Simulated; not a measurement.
# GdS (rocksalt): the equilibrium volume

At what volume is GdS (rocksalt) free of pressure? The start comes from a prototype table, not from a measured structure.

Program: an electronic-structure code. Level of theory: DFT PBE, scalar-relativistic, plane waves, PAW. These are calculated values, not measurements.

5 further runs of the same task are left out: 5 that didn't finish.

## (1) The structure to begin with

Symmetry: Fm-3m, No. 225, cubic system. Conventional cell: a = 5.576 Å, b = 5.576 Å, c = 5.576 Å, α = 90.00°, β = 90.00°, γ = 90.00°. Around Gd (site symmetry m-3m) lie 6 S at 2.79 Å. S (site symmetry m-3m) is surrounded by 6 Gd at 2.79 Å.

Structure file:

```
Gd S
1.0
     0.00000    2.78800    2.78800
     2.78800    0.00000    2.78800
     2.78800    2.78800    0.00000
Gd S
1 1
Direct
  0.50000 0.50000 0.50000
  0.00000 0.00000 0.00000
```

Starting moments: Gd 7.00 μB.

## (2) At the starting volume

The input, input.yaml:

```yaml
crystal:
  lattice:
    - [0.0, 2.788, 2.788]
    - [2.788, 0.0, 2.788]
    - [2.788, 2.788, 0.0]
  atoms:
    - { symbol: Gd, position: [0.5, 0.5, 0.5], spin: 7.0 }
    - { symbol: S, position: [0.0, 0.0, 0.0] }
basis:
  ecutwfc: 420
  ecutrho_ratio: 4
kpoints:
  mp_grid: { grid: [10, 10, 10] }
hamiltonian:
  xc: pbe
scf:
  occupations: { method: gaussian, width: 0.05 }
output:
  forces: true
  stress: true
  eigenvalues: true
  populations: true
magnetization:
  spin_polarized: true
```

Started as:

```console
> dft run input.yaml --threads 2 --pin off --max-ram 2662MiB --backend cpu --events-out ev --progress --plain --runs-dir out
```

The program printed:

```text
Warning: RAYON_NUM_THREADS=2 ignored (pool sized by the plan → 2); use --threads N
Gd: projections on atomic orbitals take those of the free atom [Kr 4d10] 4f7 5s2 5p6 5d1 6s2, of charge +0.00 (hamiltonian.pseudopotentials.projection_atoms); the dataset's partial waves leave at most 2.5e-4 of an orbital's norm unspanned inside its sphere
Engine: dft, x86_64-unknown-linux-gnu
Pseudopotentials: kind: paw
Pseudopotential: Gd, paw, valence charge 18, recommended cutoff 420 eV (normal), Gd.paw
Pseudopotential: S, paw, valence charge 6, recommended cutoff 420 eV (normal), S.paw
Functional definition: PBE
  parameter kappa = 0.804
  parameter beta = 0.06672455060314922
  exchange = pbe_x(kappa = kappa, mu = beta*pi^2/3)
  correlation = pbe_c(beta = beta)
Crystal: 2 atoms, lattice volume = 43.342 Å³
Basis set: ecut = 420 eV, 869 PW (Γ), exchange–correlation on 54×54×54 points (8 copies of the dense FFT grid, shifted against one another)
Bands: 20, of which v1, the nominal top of the filled ones, is band 12 counted from 1 (11 counted from 0)
Symmetry: 48 space group operations
Space group: Fm-3m (ITA 225), of the structure as read, at distance tolerance 3.5e-5 Å
Magnetic group: BNS 225.116 (UNI 1618), of the structure as read, at distance tolerance 3.5e-5 Å
k-points: 47 of 1000
Non-local potential: Gd, projectors of the file, l = 0: 3, l = 1: 2, l = 2: 2, l = 3: 3
Non-local potential: S, projectors of the file, l = 0: 2, l = 1: 2, l = 2: 2
PAW form: soft (Blöchl's): semilocal exchange-correlation on the pseudo side does not see the compensation charge
PAW one-centre angular grid: Gd, 590 points (default); XC on 64 Gauss nodes
PAW one-centre angular grid: S, 110 points (default); XC on 64 Gauss nodes
Initial density: superposition of atomic densities (chi_scale 0.1, normalization cell, long waves kept (reshape's long-wave potential 0.00 eV rms))
Starting moments: Σ|m| = 7 μB on 1 of 2 sites
Initial wavefunctions: pseudopotential atomic-orbital guess
Functional: x = pbe(κ = 0.804, μ = 0.2195149727645171), c = pbe(β = 0.06672455060314922)
iter 1 solved again at ethr=2.40e-3 eV; its pass at ethr=3.10e-3 eV (dr2=5.76e-1 eV) is discarded
SCF iter   1: F=—  HF=-10238.545895 eV  |F-HF|=—  |Δ(HF+E_count)|=         —  Δρ=2.39e-2 (↑2.39e-2 ↓1.59e-2)  dr2=5.76e-1  dr2_m=6.38e-2  M=6.727 μB ∫|m|=6.807 μB  β_m=0.30  ethr=2.40e-3  ⟨swp⟩=1.0  Hψ=12031  notcnv=0
Mixer restart at iter 1: flushing history
preconditioner: auto → Kerker (q_TF=auto, 2.472 Å⁻¹)  [metal: Δε(μ)=0.006 eV  Ē_g=11.959 eV  σ=0.050 eV  W_gap=0.06  n_scr=14 (ndim 8)  ℏωp=26.5 eV  f_vac=0.000  D(μ)=3.31/eV (n_scr^D=26)]
spin=Collinear: Kerker preconditioning applied to the charge; magnetization (m = ρ↑ − ρ↓) channel mixes plain (no charge-response kernel on spin).
SCF iter   2: F=—  HF=-10238.428847 eV  |F-HF|=—  |Δ(HF+E_count)|=   1.17e-1  Δρ=1.41e-2 (↑1.41e-2 ↓1.35e-2)  dr2=1.99e-1  dr2_m=3.37e-2  M=6.726 μB ∫|m|=6.806 μB  β_m=0.45  ethr=2.40e-3  ⟨swp⟩=3.0  Hψ=3325  notcnv=0
SCF iter   3: F=—  HF=-10238.407602 eV  |F-HF|=—  |Δ(HF+E_count)|=   2.12e-2  Δρ=7.78e-3 (↑5.94e-3 ↓7.78e-3)  dr2=3.05e-2  dr2_m=1.05e-2  M=6.726 μB ∫|m|=6.807 μB  β_m=0.59  ethr=8.30e-4  ⟨swp⟩=2.8  Hψ=3337  notcnv=0  defer=109
SCF iter   4: F=—  HF=-10238.434303 eV  |F-HF|=—  |Δ(HF+E_count)|=   2.67e-2  Δρ=4.26e-3 (↑1.27e-3 ↓4.26e-3)  dr2=1.05e-2  dr2_m=1.58e-3  M=6.726 μB ∫|m|=6.824 μB  β_m=0.80  ethr=1.27e-4  ⟨swp⟩=2.6  Hψ=3719  notcnv=0  defer=129
SCF iter   5: F=—  HF=-10238.452225 eV  |F-HF|=—  |Δ(HF+E_count)|=   1.79e-2  Δρ=1.25e-3 (↑6.93e-4 ↓1.25e-3)  dr2=1.67e-3  dr2_m=1.58e-4  M=6.733 μB ∫|m|=6.855 μB  β_m=0.90  ethr=4.36e-5  ⟨swp⟩=2.5  Hψ=3842  notcnv=0  defer=130
SCF iter   6: F=—  HF=-10238.452139 eV  |F-HF|=—  |Δ(HF+E_count)|=   8.63e-5  Δρ=2.55e-4 (↑2.55e-4 ↓2.07e-4)  dr2=8.91e-5  dr2_m=1.65e-6  M=6.733 μB ∫|m|=6.855 μB  β_m=0.95  ethr=6.97e-6  ⟨swp⟩=2.1  Hψ=3832  notcnv=0  defer=126
SCF iter   7: F=—  HF=-10238.452154 eV  |F-HF|=—  |Δ(HF+E_count)|=   1.47e-5  Δρ=1.01e-4 (↑3.05e-5 ↓1.01e-4)  dr2=5.77e-6  dr2_m=1.27e-6  M=6.732 μB ∫|m|=6.853 μB  β_m=0.97  ethr=3.71e-7  ⟨swp⟩=2.0  Hψ=3012  notcnv=0  defer=126
SCF iter   8: F=—  HF=-10238.452160 eV  |F-HF|=—  |Δ(HF+E_count)|=   6.76e-6  Δρ=1.19e-5 (↑8.96e-6 ↓1.19e-5)  dr2=2.05e-7  dr2_m=4.01e-9  M=6.732 μB ∫|m|=6.853 μB  β_m=0.99  ethr=2.41e-8  ⟨swp⟩=2.0  Hψ=3018  notcnv=0  defer=126
SCF iter   9: F=-10238.452160 eV  HF=-10238.452160 eV  |F-HF|=4.45e-9  |Δ(HF+E_count)|=   4.04e-8  Δρ=2.07e-6 (↑2.07e-6 ↓1.98e-6)  dr2=6.68e-9  dr2_m=1.39e-10  M=6.732 μB ∫|m|=6.853 μB  ethr=4.17e-10  ⟨swp⟩=6.3  Hψ=9678  notcnv=0
SCF 1 converged in 9 iterations: F = -10238.452160 eV  dr2 = 6.68e-9
SCF converged after 9 iterations
Magnetization: 6.7325 μB (15.3662 up, 8.6338 down)
Absolute magnetization: 6.8532 μB (∫|ρ↑−ρ↓|, with the PAW one-centre terms)
Spin contamination: 0.1103 ħ² per cell (⟨S²⟩ above its minimum at these occupations)
Per-site moments (μB) at R_I (Å): [(6.739990173963956, 1.15005), (-0.035735707426400795, 1.15005)]
Free energy (F): -10238.452160 eV
Harris-Foulkes:  -10238.452160 eV  (|F-HF|=4.45e-9)
Internal energy: -10238.449720 eV  (E = F + TS)
E sigma→0 (E₀):  -10238.450940 eV
Entropy (-TS):   -0.002441 eV (-1.220 meV/atom)
Fermi energy:    13.797519 eV
--- Per-component energies (eV) ---
  E_band       = 23.578449
  E_kinetic    = 511.186579
  E_local      = -2150.695706  (includes V_loc(G=0)·N_el)
  E_nonlocal   = 323.205799
  E_hartree    = 897.304950
  E_xc         = -331.523885
  E_vxc        = -342.090475  (∫ρ·V_xc dr)
  E_paw        = -7052.780260  (= ΣΔE_a)
  E_vpaw       = -112.638533  (= ΣTr[D̂ρ^β])
  E_aug_tail   = 0.000002  (compensation charges beyond the density's cutoff)
  E_ewald      = -2435.147198
  E_smearing   = -0.002441  (= −TS)
  E_closure    = -0.000000  (closes the sum)
  Σ components = -10238.452160   (vs F -10238.452160, Δ=0.00e0)
--- Forces (eV/Å), atoms counted from 1 ---
  atom   1  Gd     0.00000000    -0.00000000     0.00000000
  atom   2  S     -0.00000000     0.00000000     0.00000000
  max |Σ_I F_I| component: 6.88e-29 eV/Å
--- Stress (GPa, compression-positive) ---
        1.582249      -0.000000      -0.000000
       -0.000000       1.582249       0.000000
       -0.000000       0.000000       1.582249
  P = ⅓ Tr σ = 1.5822 GPa (15.822 kbar)
--- Band table (eV; the first three rows and the last of 94) ---
  k-point 0 ↑: bands = ["-31.4949", "-8.9035", "-8.9035", "-8.9035", "-0.9891", "8.8671", "8.8671", "8.8671", "9.2862", "9.3568", "9.3568", "9.3568", "11.1642", "11.1642", "11.1642", "13.7548", "13.7548", "13.7548", "14.6162", "14.6162"]
  k-point 1 ↑: bands = ["-31.4927", "-8.9535", "-8.9070", "-8.9070", "-0.8739", "8.7862", "8.8615", "8.8615", "9.2902", "9.3473", "9.3473", "9.3571", "10.6625", "10.8347", "10.8347", "13.9113", "13.9715", "13.9715", "15.1275", "15.1275"]
  k-point 2 ↑: bands = ["-31.4870", "-9.0799", "-8.9160", "-8.9160", "-0.5675", "8.4557", "8.8424", "8.8424", "9.3007", "9.3244", "9.3244", "9.3580", "9.8981", "10.2256", "10.2256", "14.1910", "14.5309", "14.5309", "16.3413", "16.3413"]
  k-point 46 ↓: bands = ["-28.4848", "-7.1189", "-7.0315", "-6.9953", "-0.1330", "8.7321", "9.1362", "9.3402", "13.6018", "14.1272", "14.3229", "14.3395", "14.3556", "14.3884", "14.4833", "15.1412", "16.4697", "17.4258", "18.3675", "19.0036"]
--- Löwdin populations: 2 sites ---
  site symbol       q [e]    m [muB]
     0     Gd     17.7515     6.7792
     1      S      6.1741    -0.0289
  spilling = 0.003098 (of n_electrons = 24.000000)
```

It took 4.6 s on 2 threads of Intel Xeon Platinum 8259CL at 2.50GHz (Skylake/Cascade Lake), shared host; peak memory 0.47 GiB.

Result: volume 21.671 Å³/atom, pressure 1.58 GPa, no gap, moments in the atoms' spheres Gd 6.74 μB.

## (3) Stepping to 21.900 Å³/atom

Edit input.yaml of step 2 so:

```diff
@@ -2,7 +2,7 @@
   lattice:
-    - [0.0, 2.788, 2.788]
-    - [2.788, 0.0, 2.788]
-    - [2.788, 2.788, 0.0]
+    - [0.0, 2.7977686418, 2.7977686418]
+    - [2.7977686418, 0.0, 2.7977686418]
+    - [2.7977686418, 2.7977686418, 0.0]
   atoms:
-    - { symbol: Gd, position: [0.5, 0.5, 0.5], spin: 7.0 }
+    - { symbol: Gd, position: [0.5, 0.5, 0.5], spin: 7.41 }
     - { symbol: S, position: [0.0, 0.0, 0.0] }
```

Started as:

```console
> dft run input.yaml --threads 2 --pin off --max-ram 2662MiB --backend cpu --events-out ev --progress --plain --runs-dir out
```

The program printed:

```text
Warning: RAYON_NUM_THREADS=2 ignored (pool sized by the plan → 2); use --threads N
Gd: projections on atomic orbitals take those of the free atom [Kr 4d10] 4f7 5s2 5p6 5d1 6s2, of charge +0.00 (hamiltonian.pseudopotentials.projection_atoms); the dataset's partial waves leave at most 2.5e-4 of an orbital's norm unspanned inside its sphere
Engine: dft, x86_64-unknown-linux-gnu
Pseudopotentials: kind: paw
Pseudopotential: Gd, paw, valence charge 18, recommended cutoff 420 eV (normal), Gd.paw
Pseudopotential: S, paw, valence charge 6, recommended cutoff 420 eV (normal), S.paw
Functional definition: PBE
  parameter kappa = 0.804
  parameter beta = 0.06672455060314922
  exchange = pbe_x(kappa = kappa, mu = beta*pi^2/3)
  correlation = pbe_c(beta = beta)
Crystal: 2 atoms, lattice volume = 43.799 Å³
Basis set: ecut = 420 eV, 869 PW (Γ), exchange–correlation on 54×54×54 points (8 copies of the dense FFT grid, shifted against one another)
Bands: 20, of which v1, the nominal top of the filled ones, is band 12 counted from 1 (11 counted from 0)
Symmetry: 48 space group operations
Space group: Fm-3m (ITA 225), of the structure as read, at distance tolerance 3.5e-5 Å
Magnetic group: BNS 225.116 (UNI 1618), of the structure as read, at distance tolerance 3.5e-5 Å
k-points: 47 of 1000
Non-local potential: Gd, projectors of the file, l = 0: 3, l = 1: 2, l = 2: 2, l = 3: 3
Non-local potential: S, projectors of the file, l = 0: 2, l = 1: 2, l = 2: 2
PAW form: soft (Blöchl's): semilocal exchange-correlation on the pseudo side does not see the compensation charge
PAW one-centre angular grid: Gd, 590 points (default); XC on 64 Gauss nodes
PAW one-centre angular grid: S, 110 points (default); XC on 64 Gauss nodes
Initial density: superposition of atomic densities (chi_scale 0.1, normalization cell, long waves kept (reshape's long-wave potential 0.00 eV rms))
Starting moments: Σ|m| = 7.41 μB on 1 of 2 sites
Initial wavefunctions: pseudopotential atomic-orbital guess
Functional: x = pbe(κ = 0.804, μ = 0.2195149727645171), c = pbe(β = 0.06672455060314922)
iter 1 solved again at ethr=2.48e-3 eV; its pass at ethr=3.10e-3 eV (dr2=5.96e-1 eV) is discarded
SCF iter   1: F=—  HF=-10238.516210 eV  |F-HF|=—  |Δ(HF+E_count)|=         —  Δρ=2.37e-2 (↑2.37e-2 ↓1.78e-2)  dr2=5.96e-1  dr2_m=7.44e-2  M=6.733 μB ∫|m|=6.841 μB  β_m=0.30  ethr=2.48e-3  ⟨swp⟩=1.0  Hψ=12085  notcnv=0
Mixer restart at iter 1: flushing history
preconditioner: auto → Kerker (q_TF=auto, 2.468 Å⁻¹)  [metal: Δε(μ)=0.002 eV  Ē_g=11.963 eV  σ=0.050 eV  W_gap=0.02  n_scr=14 (ndim 8)  ℏωp=26.3 eV  f_vac=0.000  D(μ)=3.53/eV (n_scr^D=50)]
spin=Collinear: Kerker preconditioning applied to the charge; magnetization (m = ρ↑ − ρ↓) channel mixes plain (no charge-response kernel on spin).
SCF iter   2: F=—  HF=-10238.414935 eV  |F-HF|=—  |Δ(HF+E_count)|=   1.01e-1  Δρ=1.45e-2 (↑1.40e-2 ↓1.45e-2)  dr2=2.06e-1  dr2_m=3.90e-2  M=6.730 μB ∫|m|=6.830 μB  β_m=0.45  ethr=2.48e-3  ⟨swp⟩=3.0  Hψ=3321  notcnv=0
SCF iter   3: F=—  HF=-10238.406504 eV  |F-HF|=—  |Δ(HF+E_count)|=   8.43e-3  Δρ=8.09e-3 (↑5.93e-3 ↓8.09e-3)  dr2=3.14e-2  dr2_m=1.17e-2  M=6.726 μB ∫|m|=6.816 μB  β_m=0.59  ethr=8.57e-4  ⟨swp⟩=2.8  Hψ=3326  notcnv=0  defer=109
SCF iter   4: F=—  HF=-10238.435385 eV  |F-HF|=—  |Δ(HF+E_count)|=   2.89e-2  Δρ=4.50e-3 (↑1.42e-3 ↓4.50e-3)  dr2=1.01e-2  dr2_m=2.10e-3  M=6.726 μB ∫|m|=6.823 μB  β_m=0.79  ethr=1.31e-4  ⟨swp⟩=2.7  Hψ=3704  notcnv=0  defer=124
SCF iter   5: F=—  HF=-10238.455433 eV  |F-HF|=—  |Δ(HF+E_count)|=   2.00e-2  Δρ=1.28e-3 (↑6.91e-4 ↓1.28e-3)  dr2=1.76e-3  dr2_m=1.65e-4  M=6.732 μB ∫|m|=6.853 μB  β_m=0.90  ethr=4.22e-5  ⟨swp⟩=2.5  Hψ=3808  notcnv=0  defer=125
SCF iter   6: F=—  HF=-10238.455332 eV  |F-HF|=—  |Δ(HF+E_count)|=   1.01e-4  Δρ=2.71e-4 (↑2.71e-4 ↓2.18e-4)  dr2=9.54e-5  dr2_m=3.48e-6  M=6.733 μB ∫|m|=6.853 μB  β_m=0.95  ethr=7.34e-6  ⟨swp⟩=2.0  Hψ=3821  notcnv=0  defer=123
SCF iter   7: F=—  HF=-10238.455349 eV  |F-HF|=—  |Δ(HF+E_count)|=   1.66e-5  Δρ=8.50e-5 (↑3.50e-5 ↓8.50e-5)  dr2=4.64e-6  dr2_m=9.97e-7  M=6.732 μB ∫|m|=6.852 μB  β_m=0.97  ethr=3.97e-7  ⟨swp⟩=2.0  Hψ=3009  notcnv=0  defer=123
SCF iter   8: F=—  HF=-10238.455354 eV  |F-HF|=—  |Δ(HF+E_count)|=   4.89e-6  Δρ=1.60e-5 (↑9.47e-6 ↓1.60e-5)  dr2=2.85e-7  dr2_m=1.36e-8  M=6.732 μB ∫|m|=6.852 μB  β_m=0.99  ethr=1.93e-8  ⟨swp⟩=2.0  Hψ=3013  notcnv=0  defer=123
SCF iter   9: F=—  HF=-10238.455354 eV  |F-HF|=—  |Δ(HF+E_count)|=   1.33e-7  Δρ=2.22e-6 (↑2.22e-6 ↓2.10e-6)  dr2=8.37e-9  dr2_m=6.09e-11  M=6.732 μB ∫|m|=6.852 μB  β_m=0.99  ethr=1.19e-9  ⟨swp⟩=2.0  Hψ=3006  notcnv=0  defer=123
SCF iter  10: F=-10238.455354 eV  HF=-10238.455354 eV  |F-HF|=4.71e-10  |Δ(HF+E_count)|=   6.46e-9  Δρ=8.23e-7 (↑5.92e-7 ↓8.23e-7)  dr2=5.17e-10  dr2_m=6.14e-11  M=6.732 μB ∫|m|=6.852 μB  ethr=3.49e-11  ⟨swp⟩=5.1  Hψ=7189  notcnv=0
SCF 1 converged in 10 iterations: F = -10238.455354 eV  dr2 = 5.17e-10
SCF converged after 10 iterations
Magnetization: 6.7321 μB (15.3661 up, 8.6339 down)
Absolute magnetization: 6.8520 μB (∫|ρ↑−ρ↓|, with the PAW one-centre terms)
Spin contamination: 0.1092 ħ² per cell (⟨S²⟩ above its minimum at these occupations)
Per-site moments (μB) at R_I (Å): [(6.739737316278001, 1.1540795647425), (-0.03561041276365795, 1.1540795647425)]
Free energy (F): -10238.455354 eV
Harris-Foulkes:  -10238.455354 eV  (|F-HF|=4.71e-10)
Internal energy: -10238.452810 eV  (E = F + TS)
E sigma→0 (E₀):  -10238.454082 eV
Entropy (-TS):   -0.002544 eV (-1.272 meV/atom)
Fermi energy:    13.645968 eV
--- Per-component energies (eV) ---
  E_band       = 19.789383
  E_kinetic    = 510.552048
  E_local      = -2163.651789  (includes V_loc(G=0)·N_el)
  E_nonlocal   = 323.496787
  E_hartree    = 901.969097
  E_xc         = -331.263221
  E_vxc        = -341.744816  (∫ρ·V_xc dr)
  E_paw        = -7052.911055  (= ΣΔE_a)
  E_vpaw       = -112.801578  (= ΣTr[D̂ρ^β])
  E_aug_tail   = 0.000002  (compensation charges beyond the density's cutoff)
  E_ewald      = -2426.644679
  E_smearing   = -0.002544  (= −TS)
  E_closure    = -0.000000  (closes the sum)
  Σ components = -10238.455354   (vs F -10238.455354, Δ=0.00e0)
--- Forces (eV/Å), atoms counted from 1 ---
  atom   1  Gd     0.00000000    -0.00000000    -0.00000000
  atom   2  S     -0.00000000    -0.00000000     0.00000000
  max |Σ_I F_I| component: 8.40e-29 eV/Å
--- Stress (GPa, compression-positive) ---
        0.665654       0.000000       0.000000
       -0.000000       0.665654       0.000000
        0.000000      -0.000000       0.665654
  P = ⅓ Tr σ = 0.6657 GPa (6.657 kbar)
--- Band table (eV; the first three rows and the last of 94) ---
  k-point 0 ↑: bands = ["-31.6702", "-9.0808", "-9.0808", "-9.0808", "-1.1107", "8.7141", "8.7141", "8.7141", "9.1221", "9.1884", "9.1884", "9.1884", "10.9895", "10.9895", "10.9895", "13.6116", "13.6116", "13.6116", "14.4630", "14.4630"]
  k-point 1 ↑: bands = ["-31.6682", "-9.1285", "-9.0841", "-9.0841", "-0.9989", "8.6359", "8.7095", "8.7095", "9.1261", "9.1792", "9.1792", "9.1887", "10.4919", "10.6674", "10.6674", "13.7618", "13.8252", "13.8252", "14.9640", "14.9640"]
  k-point 2 ↑: bands = ["-31.6628", "-9.2494", "-9.0929", "-9.0929", "-0.7012", "8.3150", "8.6939", "8.6939", "9.1363", "9.1570", "9.1570", "9.1895", "9.7299", "10.0667", "10.0667", "14.0329", "14.3774", "14.3774", "16.1584", "16.1584"]
  k-point 46 ↓: bands = ["-28.6614", "-7.2813", "-7.1972", "-7.1614", "-0.2735", "8.5994", "8.9818", "9.1892", "13.4557", "13.9654", "14.1555", "14.1715", "14.1867", "14.2169", "14.3128", "14.9655", "16.2904", "17.2310", "18.1531", "18.7958"]
--- Löwdin populations: 2 sites ---
  site symbol       q [e]    m [muB]
     0     Gd     17.7391     6.7788
     1      S      6.1867    -0.0290
  spilling = 0.003092 (of n_electrons = 24.000000)
```

Run time: 4.5 s. Hardware: 2 threads of Intel Xeon Platinum 8259CL at 2.50GHz (Skylake/Cascade Lake), shared host; peak memory 0.47 GiB.

Result: volume 21.900 Å³/atom, pressure 0.67 GPa, no gap, moments in the atoms' spheres Gd 6.74 μB.

(Part 1 of 2 ends here.)
